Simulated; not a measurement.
SnGe3O8 on the sites of the rutile structure (relaxed group Cmmm): a band-structure calculation in a PAW code (PBE). The cell was relaxed beforehand with r2SCAN.

```yaml
crystal:
  lattice:
    - [3.2036564914, -3.1564939086, 0.0]
    - [3.2036564914, 3.1564939086, 0.0]
    - [0.0, 0.0, 5.9199021286]
  atoms:
    - { symbol: Ge, position: [0.5, 0.5, 0.0] }
    - { symbol: Ge, position: [0.0, 0.0, 0.7568604777] }
    - { symbol: O, position: [0.1947034501, 0.1947034501, 0.0] }
    - { symbol: O, position: [0.8052965499, 0.8052965499, 0.0] }
    - { symbol: O, position: [0.7002608374, 0.2997391626, 0.7663546454] }
    - { symbol: O, position: [0.2997391626, 0.7002608374, 0.7663546454] }
    - { symbol: Sn, position: [0.5, 0.5, 0.5] }
    - { symbol: Ge, position: [0.0, 0.0, 0.2431395223] }
    - { symbol: O, position: [0.1817435596, 0.1817435596, 0.5] }
    - { symbol: O, position: [0.8182564404, 0.8182564404, 0.5] }
    - { symbol: O, position: [0.7002608374, 0.2997391626, 0.2336453546] }
    - { symbol: O, position: [0.2997391626, 0.7002608374, 0.2336453546] }
kpoints:
  mp_grid: { grid: [6, 6, 4] }
  band_path:
    path:
      - [[0.0, 0.0, 0.0], [0.5, 0.5, 0.0], [0.5073065622517, 0.4926934377483, 0.0]]
      - [[0.4926934377483, -0.4926934377483, 0.0], [0.0, 0.0, 0.0], [0.0, 0.0, 0.5], [0.4926934377483, -0.4926934377483, 0.5]]
      - [[0.5073065622517, 0.4926934377483, 0.5], [0.5, 0.5, 0.5], [0.5, 0.5, 0.0]]
      - [[0.0, 0.0, 0.0], [0.5, 1.510450535451e-17, 0.0], [0.5, 1.510450535451e-17, 0.5], [0.0, 0.0, 0.5], [0.5, 0.5, 0.5]]
    npoints: 10
hamiltonian:
  xc: pbe
scf:
  occupations: { method: fermi_dirac, width: 0.02 }
  n_extra_bands: 7
output:
  forces: true
  stress: true
  eigenvalues: true
```

In the abridged output below, numbers in square brackets stand for lines, or ends of lines, that were taken out.
```
Pseudopotential: Ge, paw, valence charge 14, recommended cutoff 420 eV (normal)
Pseudopotential: O, paw, valence charge 6, recommended cutoff 420 eV (normal)
Pseudopotential: Sn, paw, valence charge 14, recommended cutoff 420 eV (normal)
Functional definition: PBE
Crystal: 12 atoms, lattice volume = 119.728 Å³
Basis set: ecut = 420 eV, 2347 PW (Γ)
Bands: 59, of which v1, the nominal top of the filled ones, is band 52 counted from 1 (51 counted from 0)
Symmetry: 8 space group operations
Space group: Cmmm (ITA 65)
k-points: 39 of 144
SCF 1 converged in 7 iterations: F = -23447.433522 eV  dr2 = 3.00e-8
NSCF: frozen V_eff on 114 k-points
Free energy (F): -23447.433522 eV
[1]
--- Forces (eV/Å), atoms counted from 1 ---
[2]
--- Stress (GPa, compression-positive) ---
[3]
--- Band table (eV; the first three rows and the last of 39) ---
[4]
```

The rows of the band table are 0: (0, 0, 0) = Γ, 1: (0, 0, 1/4), 2: (0, 0, -1/2) = Z, 38: (-1/2, -1/2, -1/2) = T.

Q: What stood in the gaps? They hold the stress, the Fermi energy and the band table, the forces.

A:
```
[1]
Fermi energy:    10.865397 eV
[2]
  atom   1  Ge      0.00000      0.00000      0.00000
  atom   2  Ge      0.00000      0.00000    -0.02524
  atom   3  O       0.10279      0.00000      0.00000
  atom   4  O     -0.10279      0.00000      0.00000
  atom   5  O       0.00000    -0.04483    -0.02912
  atom   6  O       0.00000      0.04483    -0.02912
  atom   7  Sn      0.00000      0.00000      0.00000
  atom   8  Ge      0.00000      0.00000      0.02524
  atom   9  O       0.06741      0.00000      0.00000
  atom  10  O     -0.06741      0.00000      0.00000
  atom  11  O       0.00000    -0.04483      0.02912
  atom  12  O       0.00000      0.04483      0.02912
[3]
        8.966496       0.000000       0.000000
        0.000000       9.787721       0.000000
        0.000000       0.000000      11.365396
  P = ⅓ Tr σ = 10.0399 GPa (100.399 kbar)
[4]
  k-point 0: bands = […, 8.3880, 8.4389, 8.4763, 9.3095, 9.4314, 10.1657, 11.5651, 15.7994, 16.0857, 16.4927, …]
  k-point 1: bands = […, 8.6279, 8.6482, 8.8028, 9.2733, 9.4743, 10.0251, 12.5756, 15.2473, 16.3939, 17.1047, …]
  k-point 2: bands = […, 8.8505, 8.9277, 9.1622, 9.3086, 9.4496, 9.7555, 13.9143, 14.3201, 16.8766, 17.4738, …]
  k-point 38: bands = […, 8.8333, 8.8356, 9.0235, 9.1037, 9.1682, 9.3094, 14.9184, 15.0641, 15.4170, 15.5465, …]
```
The trailing digits, and the zero of the energies, depend on the potentials and thresholds.

The PBE gap is direct at Γ: 1.40 eV. The gap is the least over the mesh and the extra points. With the atoms held, the mean pressure is +10.04 GPa (compression positive). The largest force is 0.10 eV/Å.

It took 14 s on 1 × NVIDIA H100 80GB HBM3 with 2 threads of AMD EPYC 7R13 Processor (Zen 3), on a shared host; peak host memory 1.1 GiB.

These are computed values for a spin-unpolarised cell that may be hypothetical; none is a measurement.

No spin-orbit coupling is included; it can move band edges with weight on the heavy atoms by tenths of an eV.
